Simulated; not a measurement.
Method: DFT PBE, scalar-relativistic, plane waves, PAW. All cells share a 420 eV cutoff and Γ-centred k meshes spaced at most about 0.3 Å⁻¹ (about 0.25 or finer for metals, 2π included). No spin polarisation in the final relaxations.

These are static total energies at zero pressure.

Two relaxed structures of ZnSnN2:

A.

Space group P-6m2 (No. 187). a = 4.536 Å, b = 4.536 Å, c = 10.002 Å, α = 90.00°, β = 90.00°, γ = 120.00°
```tsv
atom	site	symmetry	x	y	z
Zn	1a	-6m2	0.0000	0.0000	0.0000
Sn	1e	-6m2	0.6667	0.3333	0.0000
N	2g	3m.	0.0000	0.0000	0.5551
```

B.

Space group P4/mmm (No. 123). a = 2.921 Å, b = 2.921 Å, c = 5.612 Å, α = 90.00°, β = 90.00°, γ = 90.00°
| atom | site | symmetry | x | y | z |
| --- | --- | --- | --- | --- | --- |
| Zn | 1b | 4/mmm | 0.0000 | 0.0000 | 0.5000 |
| Sn | 1a | 4/mmm | 0.0000 | 0.0000 | 0.0000 |
| N | 2h | 4mm | 0.5000 | 0.5000 | 0.2403 |

Question: Which would you expect to be lower, and how large is the difference?

Answer: A is lower, by 0.95 eV/atom. A has space group P-6m2 (No. 187), 44.6 Å³/atom and no gap on its mesh; B has Zn and Sn ordered on caesium chloride sites, space group P4/mmm (No. 123), 12.0 Å³/atom and no gap. Counting N atoms around Sn and Zn (those within 1.25 times the shortest such distance or 1.15 times the sum of covalent radii; a plus sign parts nearer from farther groups; the shortest distance is added where it is long for a bond), A has Zn 2+2 from 4.4 Å, Sn 6+6 from 5.2 Å and B has Zn 8 from 2.5 Å, Sn 8. A holds N–N pairs as short as in free N₂ molecules (shortest 1.10 Å); in B the shortest N–N distance is 2.70 Å. Even the lower one lies +0.37 eV/atom against the reference forms of the elements (uncorrected), so neither is stable at this level. In A, Zn has 3 Sn at 2.62 Å; around Sn lie 3 Zn at 2.62 Å; N is surrounded by 1 N at 1.10 Å. In B, around Zn lie 8 N at 2.53 Å, 2 Sn at 2.81 Å and 4 Zn at 2.92 Å; around Sn lie 8 N at 2.47 Å, 2 Zn at 2.81 Å and 4 Sn at 2.92 Å; N is surrounded by 4 Sn at 2.47 Å, 4 Zn at 2.53 Å, 1 N at 2.70 Å and 5 N at 2.91–2.92 Å. Both come from invented guesses. A third cell relaxed alike, in Cm, lies 157 meV/atom below the lower of the two; the P4/mmm cell fell into it when its atoms were moved at random.

Weakly bound directions are ill-defined at this level, which has no dispersion term (P-6m2), and this can change margins and order among such cells. Cells relaxed within their symmetry can be saddle points.

Timing: 3 of the runs behind this (PBE cell relaxation; inputs of 4 atoms) needed 61 s to 2.7 min of wall time each, on one thread of Intel Xeon at 2.7 GHz. Launch command: `dft run input.yaml --threads 1 --pin off --max-ram 2560MiB --backend cpu --events-out ev --progress --plain --runs-dir out`. The hosts were shared, so the times are rough. The program was a development build.
